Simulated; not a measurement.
Two states of LaSi2Ru2

```
La Si Ru
1.0
     4.36198    0.00000    0.00000
    -0.00244   -4.36647    0.00000
     0.00000    0.00000   12.44658
La Si Ru
1 2 2
Direct
  0.30841 0.32889 0.23975
  0.80977 0.79287 0.34492
  0.79321 0.76826 0.16104
  0.31810 0.72764 0.07542
  0.75804 0.27896 0.02726
```

Single point with PBE. Cutoff 420 eV, PAW datasets, 4×4×1 (shifted by 0.5, 0.5, 0 steps) k mesh, gaussian filling (width 0.2585 eV).

State A: Ru4 up, Ru5 up (collinear spin). State B: no moments (no spin polarisation).

Task: Compare the two self-consistent states.

Result: State A is lower by 25.0 meV an atom at zero smearing; in free energy at this smearing B lies +16.1 meV an atom from A.

```
state  free energy (meV/atom)  largest moment in a small sphere (μB)  net moment (μB/cell)  gap on mesh (eV)  pressure (GPa)  largest force (eV/Å)
    A                     0.0                                   1.41                  2.26             metal            -3.9                  2.16
    B                    16.1                                   0.00                  0.00             metal            -4.4                  2.56
```

Origin: a slab in vacuum, so it need not be a known compound. Caveats: the exchange-correlation potential is rough where the density is thin; the k mesh is coarse if the cell is a metal; atoms or cell far from equilibrium; wide smearing; stress is the mean over slab and vacuum.

Cost: of two timed runs behind this (inputs of 5 atoms), the shorter took 11 s of wall time and the longer 92 s, on one thread (processor not recorded). The program was a development build.
